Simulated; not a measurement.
Computed with an electronic-structure code, DFT PBE, scalar-relativistic, plane waves, PAW. Settings: cutoff 420 eV, Γ-centred meshes spaced at most about 0.3 Å⁻¹, and about 0.25 Å⁻¹ or finer for metals (2π included), Gaussian smearing. No spin polarisation.

These are static total energies at zero pressure.

Two relaxed structures of SbSeBr₃:

A.

```cif
data_structure
_symmetry_space_group_name_H-M 'Pm-3m'
_symmetry_Int_Tables_number 221
_cell_length_a 5.5780
_cell_length_b 5.5780
_cell_length_c 5.5780
_cell_angle_alpha 90.000
_cell_angle_beta 90.000
_cell_angle_gamma 90.000
_cell_volume 173.55
loop_
_atom_site_label
_atom_site_type_symbol
_atom_site_symmetry_multiplicity
_atom_site_Wyckoff_symbol
_atom_site_fract_x
_atom_site_fract_y
_atom_site_fract_z
_atom_site_occupancy
Sb1 Sb 1 b 0.50000 0.50000 0.50000 1
Se1 Se 1 a 0.00000 0.00000 0.00000 1
Br1 Br 3 c 0.00000 0.50000 0.50000 1
```

B.

```cif
data_structure
_symmetry_space_group_name_H-M 'I-4m2'
_symmetry_Int_Tables_number 119
_cell_length_a 6.0527
_cell_length_b 6.0527
_cell_length_c 8.5157
_cell_angle_alpha 90.000
_cell_angle_beta 90.000
_cell_angle_gamma 90.000
_cell_volume 311.97
loop_
_atom_site_label
_atom_site_type_symbol
_atom_site_symmetry_multiplicity
_atom_site_Wyckoff_symbol
_atom_site_fract_x
_atom_site_fract_y
_atom_site_fract_z
_atom_site_occupancy
Sb1 Sb 2 c 0.00000 0.50000 0.25000 1
Se1 Se 2 a 0.00000 0.00000 0.00000 1
Br1 Br 2 d 0.50000 0.00000 0.25000 1
Br2 Br 4 e 0.00000 0.00000 0.30466 1
```

Task: Which is lower in energy, and by how much?

Result: A is lower, by 207 meV/atom. A has the cubic perovskite type, space group Pm-3m (No. 221), 34.7 Å³/atom and no gap on its mesh; B has space group I-4m2 (No. 119), 31.2 Å³/atom and no gap. Counting Br atoms around Sb and Se (those within 1.25 times the shortest such distance or 1.15 times the sum of covalent radii; the shortest distance is added where it is long for a bond), A has Sb 6, Se 12 from 3.9 Å and B has Sb 4 from 3.1 Å, Se 2. The lower one is the more open, so pressure narrows the difference. Even the lower one lies +0.20 eV/atom against the reference forms of the elements (uncorrected), so neither is stable at this level. In A, around Sb lie 6 Br at 2.79 Å; Se is surrounded by 12 Br at 3.94 Å (long contacts); Br has 2 Sb at 2.79 Å, 4 Se at 3.94 Å and 8 Br at 3.94 Å. In B, Sb has 4 Br at 3.06 Å; Se is surrounded by 2 Br at 2.59 Å; around Br on a site of symmetry -4m2 lie 4 Br at 3.06 Å; 1 more site not described. Both come from invented guesses. The lowest form computed isn't among them: it has space group R3m (No. 160), 62.4 Å³/atom and lies 0.49 eV/atom below the best shown.

These runs have no spin–orbit coupling, which can matter for Sb. The zero gap of Pm-3m, I-4m2 may come from the functional, which often closes small gaps. Cells relaxed within their symmetry can be saddle points. Some types were kept out of the candidates beforehand, so the set may lack a known form.
